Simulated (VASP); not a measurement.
# W: surface energy

W, slab, 8 atoms in the cell. PBE; PAW potentials W_sv (PBE set).

Crystal: W, Im-3m; Vacuum (Å): 12; k-point spacing in the plane (1/Å): 0.25; Face: (1 1 0); Atomic planes: 8; Free planes on each face: all; Starting cell: bulk cell relaxed first with the same functional.

## Input

INCAR.step1:
```
PREC     = Accurate       # precision mode
ENCUT    = 340            # plane-wave cutoff, eV
EDIFF    = 1E-7           # SCF threshold, eV
ISMEAR   = 1              # smearing method
SIGMA    = 0.1            # smearing width, eV
LREAL    = False          # projectors in reciprocal space
LASPH    = True           # aspherical terms in the spheres
ALGO     = Normal         # electronic algorithm
NELM     = 120            # most SCF steps
LWAVE    = False          # write WAVECAR
LCHARG   = False          # write CHGCAR
GGA      = PE             # functional
KPAR     = 4             
```

INCAR.step3, as INCAR.step1 but for:
```
+ LVHAR = True
+ LVACPOTAV = True
+ LDIPOL = True
+ IDIPOL = 3
+ DIPOL = 0.5 0.5 0.5
+ IBRION = 2
+ NSW = 80
+ EDIFFG = -0.005
+ ISIF = 2
```

KPOINTS.step1:
```
Automatic mesh
0
Gamma
  10 10 24
  0 0 0
```

KPOINTS.step2:
```
Automatic mesh
0
Gamma
  10 10 1
  0 0 0
```

POSCAR.step1:
```
W
1.0
    2.7562534701      0.0000000000      0.0000000000
   -0.9187511567      2.5986206925      0.0000000000
    0.9187511567      1.2993103462      2.2504715346
W
1
Direct
    0.0000000000      0.0000000000      0.0000000000
```

POSCAR.step2:
```
W
1.0
    2.7562534701      0.0000000000      0.0000000000
   -0.9187511567      2.5986206925      0.0000000000
    0.0000000000      0.0000000000     27.7533007407
W
8
Direct
    0.2500000000      0.2500000000      0.2161905013
    0.7500000000      0.7500000000      0.2972789295
    0.2500000000      0.2500000000      0.3783673577
    0.7500000000      0.7499999999      0.4594557859
    0.2500000000      0.2499999999      0.5405442141
    0.7500000000      0.7499999999      0.6216326423
    0.2500000000      0.2499999999      0.7027210705
    0.7500000000      0.7499999999      0.7838094987
```

Commands (each step's output is kept before the next begins):
```
cat potpaw_PBE.64/W_sv/POTCAR > POTCAR
cp INCAR.step1 INCAR
cp KPOINTS.step1 KPOINTS
cp POSCAR.step1 POSCAR
mpirun -np 4 vasp_std > vasp.out
rm WAVECAR CHG
cp KPOINTS.step2 KPOINTS
cp POSCAR.step2 POSCAR
mpirun -np 4 vasp_std > vasp.out
rm WAVECAR CHG
cp INCAR.step3 INCAR
mpirun -np 4 vasp_std > vasp.out
```

## Result

- Surface energy (J/m²): 3.30
- Surface energy, atoms not relaxed (J/m²): 3.37
- Work function, upper and lower face (eV): 4.80, 4.80

Work function: 4.80 eV on both faces.

Spacings from the top against the bulk: -3.8 %, +0.9 %, +0.2 %.

VASP 6.6.1 took 942 s on 4 cores (Intel Xeon Platinum 8259CL @ 2.50GHz (Skylake/Cascade Lake)), a shared host.
